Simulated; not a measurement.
HfTi₂S₄: start and end of a relaxation

The guess for HfTi₂S₄ was proposed by analogy with related compounds (Cm, No. 8). Its size is a guess.

start.xyz

```xyz
7
Lattice="6.7150 -1.8000 0.0000 6.7150 1.8000 0.0000 -2.7594 0.0000 5.6079" Properties=species:S:1:pos:R:3 pbc="T T T"
Hf    2.7072    0.0000    1.4580
Ti    0.0000    0.0000    0.0000
Ti    7.9634    0.0000    4.1498
S    -0.5545    0.0000    4.4022
S    11.2251    0.0000    1.2057
S     3.1304    0.0000    4.0096
S     7.5402    0.0000    1.5982
```

These are results of DFT PBE, scalar-relativistic, plane waves, PAW, not measurements. Cutoff 420 eV, Gaussian smearing, Γ-centred meshes. Cell and atoms relax first on a coarse mesh, the cell is then made exact in the group found at 0.06 to 0.08 Å, and last on a converged mesh; the steps can't lower the symmetry of their start. Collinear spin, starting moments Ti 1.0 (×2) μB.

end.xyz

```xyz
7
Lattice="6.7689 -1.7165 0.0000 6.7689 1.7165 0.0000 -2.7534 0.0000 5.4524" Properties=species:S:1:pos:R:3 pbc="T T T"
Hf    2.7076    0.0000    1.4771
Ti   -0.0137    0.0000    0.0286
Ti    8.0935    0.0000    3.9600
S     0.3854    0.0000    2.4728
S    10.4003    0.0000    3.0623
S     4.9510    0.0000    0.1644
S     5.8293    0.0000    5.1920
```

The symmetry stays Cm (No. 8). The volume per atom shrinks by 6.5 %, from 19.4 to 18.1 Å³. The shortest distance goes from 2.51 Å (Ti–S) to 2.45 Å (Ti–S). The end is written in a standard setting, so origin, axes and order of atoms can differ from the start's.

- Volume per atom: 18.10 Å³
- Density: 5.27 g/cm³
- Energy over the elements: −1.45 eV/atom
- Gap on the 10×10×6 mesh of the 7-atom cell: 0 eV (a metal)
- Net moment per atom: 0.14 μB
- Moment by site: Ti 0.6, 0.1 μB

The zero of energy is the elements' standard structures at the same level; no fitted shifts are applied. Whether it is stable depends on the other phases of the system, which aren't compared here.

The last run used collinear spin and Gaussian smearing of 0.10 eV. These runs have no spin–orbit coupling, which can matter for Hf. The reference form of S is held partly by dispersion forces, which this level lacks. Another magnetic order may lie lower. Symmetry constrained the relaxation, so the result can be a saddle point. Site moments count only spheres around the atoms; the net moment includes the space between them.

Of two of the runs behind this (PBE cell relaxation; inputs of 7 atoms), the shorter took 77 s of wall time and the longer 12 min, on one thread of Intel Xeon 6975P-C (Granite Rapids). Launch command: `dft run input.yaml --threads 1 --pin off --max-ram 2560MiB --backend cpu --events-out ev --progress --plain --runs-dir out`. The hosts were shared with other jobs. The program was a development build.
